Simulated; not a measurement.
Structure: a 10-atom cell of Ga3BO6 built on β-Ga2O3 (relaxed group Cm), at its r2SCAN minimum. Space group Cm (No. 8), monoclinic; a = 12.131 Å, b = 2.910 Å, c = 5.420 Å, β = 101.1° in the conventional setting, 9.39 Å³ an atom. Ga has 5 O at 1.86–2.01 Å; Ga has 6 O at 1.86–2.09 Å; Ga has 4 O at 1.77–1.84 Å; B has 4 O at 1.47–1.70 Å; O has 2 B at 1.70 Å and 1 Ga at 2.01 Å; O has 3 Ga at 1.77–1.86 Å; O has 4 Ga at 1.84–2.01 Å; O has 1 B at 1.48 Å and 2 Ga at 2.09 Å (further sites aren't listed).

```
CELL_PARAMETERS angstrom
6.06267 -1.45481 0.17871
6.06267 1.45481 0.17871
-1.20306 0.00000 5.28520
ATOMIC_POSITIONS crystal
Ga 0.64750 0.64750 0.31265
Ga 0.34634 0.34634 0.68941
Ga 0.08635 0.08635 0.79681
B 0.90462 0.90462 0.20417
O 0.47839 0.47839 0.23826
O 0.50241 0.50241 0.72999
O 0.18184 0.18184 0.57213
O 0.83966 0.83966 0.40905
O 0.84832 0.84832 0.93889
O 0.16458 0.16458 0.10864
```

3 runs of a plane-wave code on this cell differ in the functional (and in the settings that go with it). Levels are in eV from each run's valence top; v1 is the last filled band, c1 the first empty one.

Run A, mean stress -0.5 GPa (compression positive):
```
point     v2     v1    c1    c2
    Γ  -0.62  -0.06  5.24  8.10
    C  -1.02  -0.09  7.73  8.99
   Y₂  -0.71  -0.09  6.67  7.70
```

Run B, mean stress 0.0 GPa (compression positive):
```
point     v2     v1    c1    c2
    Γ  -0.74  -0.06  3.26  6.06
    C  -1.09  -0.06  5.69  6.93
   Y₂  -0.83  -0.08  4.65  5.67
```

Run C, mean stress +8.4 GPa (compression positive):
```
point     v2     v1    c1    c2
    Γ  -0.76  -0.06  2.59  5.25
    C  -1.09  -0.05  4.92  6.15
   Y₂  -0.85  -0.08  3.96  4.90
```

**Question.** Match the runs to PBE, r2SCAN, PBE0.

**Answer.** A is PBE0, B is r2SCAN, C is PBE. In order of the gap: PBE 2.59, r2SCAN 3.26, PBE0 5.24 eV. The stress vanishes for r2SCAN, which relaxed the cell.

No spin polarisation. The prototype was imposed, so other structures may be more stable.

The runs are scalar-relativistic, without spin-orbit coupling.

The program warns that its thresholds are loose for a hybrid's stress.

The meshes of the hybrids are coarse, so their gaps aren't converged to the digits shown.

Wall times with 10 atoms in the input: PBE band structure, 7.1 s; r2SCAN single point, 16 s; r2SCAN relaxation, 50 s; PBE relaxation, 62 s; PBE0 single point, 2.3 min. They ran on 4 threads of AMD EPYC 9R45 (Zen 5). Launch command: `dft run input.yaml --threads 4 --pin off --max-ram 6451MiB --backend cpu --events-out ev --progress --plain --runs-dir out`. The times give a sense of scale, and aren't a controlled comparison. The hosts were shared with other jobs. The program was a development build.
